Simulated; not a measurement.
This trial cell of CrC2 was written down by chemical analogy (P6_3/mmc, No. 194). Its size is a guess.

```cif
data_structure
_symmetry_space_group_name_H-M 'P6_3/mmc'
_symmetry_Int_Tables_number 194
_cell_length_a 3.0004
_cell_length_b 3.0004
_cell_length_c 8.1734
_cell_angle_alpha 90.000
_cell_angle_beta 90.000
_cell_angle_gamma 120.000
_cell_volume 63.72
loop_
_atom_site_label
_atom_site_type_symbol
_atom_site_symmetry_multiplicity
_atom_site_Wyckoff_symbol
_atom_site_fract_x
_atom_site_fract_y
_atom_site_fract_z
_atom_site_occupancy
Cr1 Cr 2 c 0.33333 0.66667 0.25000 1
C1 C 4 f 0.66667 0.33333 0.45200 1
```

Method: DFT PBE, scalar-relativistic, plane waves, PAW. Cutoff 420 eV, Gaussian smearing, Γ-centred meshes. Cell and atoms relax first on a coarse mesh, the cell is then made exact in the group found at 0.06 to 0.08 Å, and last on a converged mesh; the steps can't lower the symmetry of their start. Collinear spin, starting moments Cr 3.0 (×2) μB.

A guess keeps its type if space group and coordination stay and the shape of the cell changes little (axis ratios within about 15 %, angles within 6°); the volume may change.

Q: Will the relaxed cell still be of the starting type?

A: It keeps its type. The symmetry stays P6_3/mmc (No. 194). The volume per atom shrinks by 32.2 %, from 10.6 to 7.2 Å³. The shortest distance goes from 1.90 Å (C–C) to 1.56 Å (C–C). The ratio c/a of the conventional cell changes by a factor of 1.07. Counting neighbours within 15 % of an atom's shortest distance, the start has C 3, Cr 8 and the end C 3, Cr 8.

Energies over the elements count from the elements' standard structures at the same level, with no fitted energy shifts.

Q: At what energy does it end?

A: +0.57 eV/atom. The separate elements lie lower, so it is unstable against them.

The last run used collinear spin, a 12×12×4 mesh (in the run's order of axes) for its 6-atom cell and Gaussian smearing of 0.10 eV. The reference form of C is held partly by dispersion forces, which this level lacks. The magnetic state reached may not be the lowest. Symmetry constrained the relaxation, so the result can be a saddle point. Another cell of the same search, in P-3m1, lies 100 meV/atom lower, so this cell isn't the stable form at this level.

Cost: 3 of the runs behind this (PBE cell relaxation; inputs of 6 atoms) took 59 s to 1.8 min of wall time each, on one thread of Intel Xeon Platinum 8488C (Sapphire Rapids). Launch command: `dft run input.yaml --threads 1 --pin off --max-ram 2560MiB --backend cpu --events-out ev --progress --plain --runs-dir out`. The hosts were shared with other jobs. The program was a development build.
